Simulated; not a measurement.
YOF built on the PbFCl prototype was relaxed with 4 functionals, cell and atoms free, the symmetry of the start kept (meshes: PBE 6×6×4, r2SCAN 6×6×4, PBEsol 6×6×4, LDA 6×6×4). Spin-unpolarised throughout. Whether this structure exists isn't addressed.

The r2SCAN result:
```
O Y F
1.0
     3.86598    0.00000    0.00000
     0.00000    3.86598    0.00000
     0.00000    0.00000    5.49522
O Y F
2 2 2
Direct
  0.50000 0.50000 0.00000
  0.00000 0.00000 0.00000
  0.50000 0.00000 0.80292
  0.00000 0.50000 0.19708
  0.50000 0.00000 0.40117
  0.00000 0.50000 0.59883
```

The symmetry is P4/nmm (No. 129, tetragonal); conventional cell a = 3.866 Å, c = 5.495 Å, 13.69 Å³ an atom. O has 4 Y at 2.22 Å; Y has 1 F at 2.21 Å and 4 O at 2.22 Å; F has 1 Y at 2.21 Å.

Question: Order the functionals by the relaxed volume, smallest first.
A. r2SCAN
B. LDA
C. PBE
D. PBEsol

Answer: B (12.93 Å³/atom), D (13.48 Å³/atom), A (13.69 Å³/atom), C (14.16 Å³/atom).

Question: How does the cell change with PBE?

Answer: a = 3.930 Å, c = 5.501 Å; the volume differs by +3.4 % from r2SCAN's. O has 4 Y at 2.23 Å; Y has 1 F at 2.19 Å and 4 O at 2.23 Å; F has 1 Y at 2.19 Å.

Question: How does the cell change with LDA?

Answer: a = 3.781 Å, c = 5.426 Å; the volume differs by -5.5 % from r2SCAN's. Around O lie 4 Y at 2.18 Å; around Y lie 4 O at 2.18 Å and 1 F at 2.18 Å; around F lie 1 Y at 2.18 Å.

Question: Held at the r2SCAN cell, what mean stress do LDA and PBE find, and does its sign point to their own minimum?

Answer: Yes. LDA -6.42 GPa, and its relaxed volume is -5.5 % from r2SCAN's; PBE +2.70 GPa, and its relaxed volume is +3.4 % from r2SCAN's. Compression counts positive, so a positive stress asks for a larger cell.

Wall-clock times with 6 atoms in the input: LDA single point, 2.3 s; PBE band structure, 3.6 s; LDA relaxation, 12 s; PBEsol relaxation, 14 s; PBE relaxation, 18 s; r2SCAN relaxation, 32 s. They ran on 2 threads of AMD EPYC 7R13 (Zen 3). Launch command: `dft run input.yaml --threads 2 --pin off --max-ram 20275MiB --backend cpu --events-out ev --progress --plain --runs-dir out`. The times give a sense of scale, and aren't a controlled comparison. The hosts were shared with other jobs. The program was a development build.
